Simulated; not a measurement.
SnFBr as a Janus 2H monolayer at its r2SCAN geometry, run at 4 levels of theory. Non-magnetic throughout. Whether this structure exists isn't addressed.

The LDA input:
```yaml
crystal:
  lattice:
    - [3.8741941981, 0.0, 0.0]
    - [-1.9370970991, 3.3551505948, 0.0]
    - [0.0, 0.0, 29.4763157608]
  atoms:
    - { symbol: Sn, position: [0.3333333333, 0.6666666667, 0.3158560683] }
    - { symbol: F, position: [0.6666666667, 0.3333333333, 0.3515705625] }
    - { symbol: Br, position: [0.6666666667, 0.3333333333, 0.2485630138] }
  periodic: [true, true, false]
kpoints:
  mp_grid: { grid: [12, 12, 1] }
  band_path:
    path:
      - [0.0, 0.0, 0.0]
      - [0.5, 0.0, 0.0]
      - [0.3333333333, 0.3333333333, 0.0]
      - [0.260417, 0.260417, 0.0]
      - [0.0, 0.5, 0.0]
      - [0.4666666667, 0.0666666667, 0.0]
    npoints: 1
hamiltonian:
  xc: lda
scf:
  occupations: { method: fixed }
  n_extra_bands: 4
output:
  forces: true
  stress: true
  eigenvalues: true
  write_density: true
  write_potential: true
  elf: true
  volumetric_format: npy
```

Main results, then, where recorded, the levels near the gap in eV from the Fermi energy (columns number the bands from 0), one row a point of the path (Γ, M, K, K–Γ (0.22), M, M–K (0.20)):
```
Crystal: 3 atoms, lattice volume = 383.148 Å³
Symmetry: 6 space group operations
Space group: P3m1 (ITA 156)
```
```
Basis set: ecut = 420 eV, 7551 PW (Γ)
k-points: 19 of 144 (time reversal used)
SCF 1 converged in 9 iterations: F = -9367.936564 eV  dr2 = 2.99e-9
Free energy (F): -9367.936564 eV
Fermi energy:    -7.167958 eV
--- Forces (eV/Å), atoms counted from 1 ---
  atom   1  Sn      0.00000      0.00000    -0.05782
  atom   2  F       0.00000      0.00000    -0.25475
  atom   3  Br      0.00000      0.00000      0.31295
--- 2D stress c σ (N/m, compression-positive) ---
       -1.696273       0.000000       0.000000
        0.000000      -1.696273       0.000000
        0.000000       0.000000       0.000000
  P = ½ c Tr σ = -1.6963 N/m
```
```tsv
band_10	band_11	band_12	band_13	band_14	band_15	band_16
-2.326	-0.834	-0.331	-0.331	3.137	5.447	5.447
-3.192	-1.400	-0.935	-0.273	2.574	4.432	5.473
-3.018	-2.087	-1.080	-0.012	2.936	4.729	4.902
-2.971	-1.797	-1.191	-0.002	3.012	4.436	5.143
-3.192	-1.400	-0.935	-0.273	2.574	4.432	5.473
-3.177	-1.418	-1.031	-0.215	2.623	4.492	5.367
```

The LDA gap is indirect, 2.57 eV (K–Γ (0.25 of the way from K) to M), below the direct gap of 2.84 eV at M–K (0.20 of the way from M).

**Question.** Another run on the same cell gave
```
Basis set: ecut = 420 eV, 7551 PW (Γ)
k-points: 19 of 144 (time reversal used)
SCF 1 converged in 10 iterations: F = -9619.357806 eV  dr2 = 6.04e-9
Free energy (F): -9619.357806 eV
Fermi energy:    -6.753466 eV
--- Forces (eV/Å), atoms counted from 1 ---
  atom   1  Sn      0.00000      0.00000    -0.01903
  atom   2  F       0.00000      0.00000      0.17580
  atom   3  Br      0.00000      0.00000    -0.15678
--- 2D stress c σ (N/m, compression-positive) ---
        0.794937       0.000000       0.000000
        0.000000       0.794937       0.000000
        0.000000       0.000000       0.000000
  P = ½ c Tr σ = 0.7949 N/m
```
```tsv
band_20	band_21	band_22	band_23	band_24	band_25	band_26	band_27	band_28	band_29	band_30	band_31	band_32	band_33
-2.430	-2.430	-1.069	-1.069	-0.569	-0.569	-0.328	-0.328	3.107	3.107	5.197	5.197	5.692	5.692
-3.302	-3.302	-1.565	-1.565	-1.086	-1.086	-0.335	-0.335	2.538	2.538	4.381	4.381	5.481	5.481
-3.187	-3.059	-2.349	-2.113	-1.265	-1.213	-0.146	-0.006	2.821	2.971	4.398	4.891	4.911	4.946
-3.124	-3.042	-2.052	-1.843	-1.386	-1.282	-0.156	0.000	2.901	3.036	4.255	4.481	5.078	5.246
-3.302	-3.302	-1.565	-1.565	-1.086	-1.086	-0.335	-0.335	2.538	2.538	4.381	4.381	5.481	5.481
-3.297	-3.278	-1.633	-1.519	-1.269	-1.085	-0.342	-0.229	2.573	2.597	4.404	4.465	5.329	5.434
```
Which level of theory gave it?

**Answer.** It is PBE+SOC, with spin-orbit coupling since the bands come doubled, on 12×12×1; the blocks that differ from the first input, but for the band path:
```yaml
hamiltonian:
  xc: pbe
scf:
  occupations: { method: fixed }
  n_extra_bands: 8
magnetization:
  noncollinear: true
  spin_orbit: true
```
The PBE+SOC gap is indirect, 2.54 eV (K–Γ (0.22 of the way from K) to M), below the direct gap of 2.79 eV at k = (0.083, 0.417, 0). The mean in-plane stress at these positions is +0.79 N/m, compression counted positive.

r2SCAN. Against the first input these blocks differ (the band path and keys that only write files left aside):
```yaml
hamiltonian:
  xc: r2scan
```

```
Basis set: ecut = 500 eV, 9653 PW (Γ)
k-points: 19 of 144 (time reversal used)
SCF 1 converged in 9 iterations: F = -9642.268123 eV  dr2 = 5.50e-9
Free energy (F): -9642.268123 eV
Fermi energy:    -7.068229 eV
--- Forces (eV/Å), atoms counted from 1 ---
  atom   1  Sn      0.00000      0.00000      0.00146
  atom   2  F       0.00000      0.00000    -0.00089
  atom   3  Br      0.00000      0.00000    -0.00059
--- 2D stress c σ (N/m, compression-positive) ---
        0.001457       0.000000       0.000000
        0.000000       0.001457       0.000000
        0.000000       0.000000       0.000000
  P = ½ c Tr σ = 0.0015 N/m
```
```tsv
band_10	band_11	band_12	band_13	band_14	band_15	band_16
-2.577	-0.903	-0.545	-0.545	3.624	5.863	5.863
-3.402	-1.603	-1.150	-0.283	2.856	4.826	5.881
-3.214	-2.287	-1.317	0.000	3.194	5.171	5.273
-3.177	-1.988	-1.420	-0.010	3.279	4.830	5.568
-3.402	-1.603	-1.150	-0.283	2.856	4.826	5.881
-3.387	-1.617	-1.246	-0.227	2.902	4.882	5.782
```

With r2SCAN the valence top lies at K and the conduction bottom at M, 2.86 eV higher; the smallest vertical gap, at M–K (0.20 of the way from M), is 3.13 eV. The mean stress is close to zero (0.00 N/m).

**Question.** In the first input these blocks are replaced (the band path and keys that only write files left aside):
```yaml
kpoints:
  mp_grid: { grid: [6, 6, 1] }
hamiltonian:
  xc: hse06
```
What comes out?

**Answer.**
```
Basis set: ecut = 420 eV, 7551 PW (Γ)
k-points: 7 of 36 (time reversal used)
SCF 1 stopped early in 4 iterations: F = -9616.869770 eV  dr2 = 1.64e-4
Exchange kernel: α = 0.2500, screened, ω = 0.2079 Å⁻¹, Wigner–Seitz truncation, v(0) = 1046.6897 eV·Å³, q-mesh 6×6×1
SCF 2 stopped early in 10 iterations: F = -9622.359343 eV  dr2 = 3.40e-7
hybrid outer 1: dexx = +9.199e-3 eV, tail = 5.48e-5 eV
SCF 3 converged in 6 iterations: F = -9622.359351 eV  dr2 = 1.48e-10
hybrid outer 2: dexx = +4.924e-7 eV, tail = 1.18e-8 eV, Δε = 4.43e-3 eV, ΔF = 9.49e-3 eV/Å
SCF 4 converged in 2 iterations: F = -9622.359351 eV  dr2 = 7.45e-11
hybrid outer 3: dexx = +2.244e-10 eV, tail = 1.82e-10 eV, Δε = 7.36e-5 eV, ΔF = 1.97e-4 eV/Å
Free energy (F): -9622.359351 eV
Fermi energy:    -7.485605 eV
--- Forces (eV/Å), atoms counted from 1 ---
  atom   1  Sn      0.00000      0.00000    -0.05266
  atom   2  F       0.00000      0.00000      0.01464
  atom   3  Br      0.00000      0.00000      0.03805
--- 2D stress c σ (N/m, compression-positive) ---
        0.267075       0.000000       0.000000
        0.000000       0.267075       0.000000
        0.000000       0.000000       0.000000
  P = ½ c Tr σ = 0.2671 N/m
```
```tsv
band_10	band_11	band_12	band_13	band_14	band_15	band_16
-3.130	-0.879	-0.533	-0.533	4.145	6.595	6.595
-3.760	-1.794	-1.189	-0.295	3.420	5.466	6.602
-3.548	-2.439	-1.454	0.000	3.791	5.799	5.963
-3.527	-2.110	-1.570	-0.004	3.876	5.468	6.245
-3.760	-1.794	-1.189	-0.295	3.420	5.466	6.602
-3.743	-1.800	-1.301	-0.236	3.470	5.528	6.487
```
HSE06 gives an indirect gap of 3.42 eV, from K to M; the least direct gap is 3.71 eV at M–K (0.20 of the way from M). The mean stress, +0.3 N/m, is small, and the program warns that its thresholds are loose for a hybrid's stress.

The hybrids run on coarser meshes, which limits their stresses and small splittings of levels.

Totals of different functionals, or with and without spin-orbit coupling, can't be compared.

Only the levels marked +SOC include spin-orbit coupling.

For some runs the program warns that the potential is rough where the density is thin, which bears on empty states near the vacuum.

Time and hardware: 7 timed runs behind this (inputs of 3 atoms) took 6.4 s to 3.3 min of wall time each (median 34 s), on 4 threads of Arm Neoverse V1. For example: LDA single point, 6.4 s; PBE band structure, 7.5 s; r2SCAN single point, 14 s; PBE relaxation, 53 s; r2SCAN relaxation, 59 s; HSE06 single point, 3.3 min. Launch command: `dft run input.yaml --threads 4 --pin off --max-ram 5529MiB --backend cpu --events-out ev --progress --plain --runs-dir out`. The times give a sense of scale, and aren't a controlled comparison. The hosts were shared with other jobs. The program was a development build.
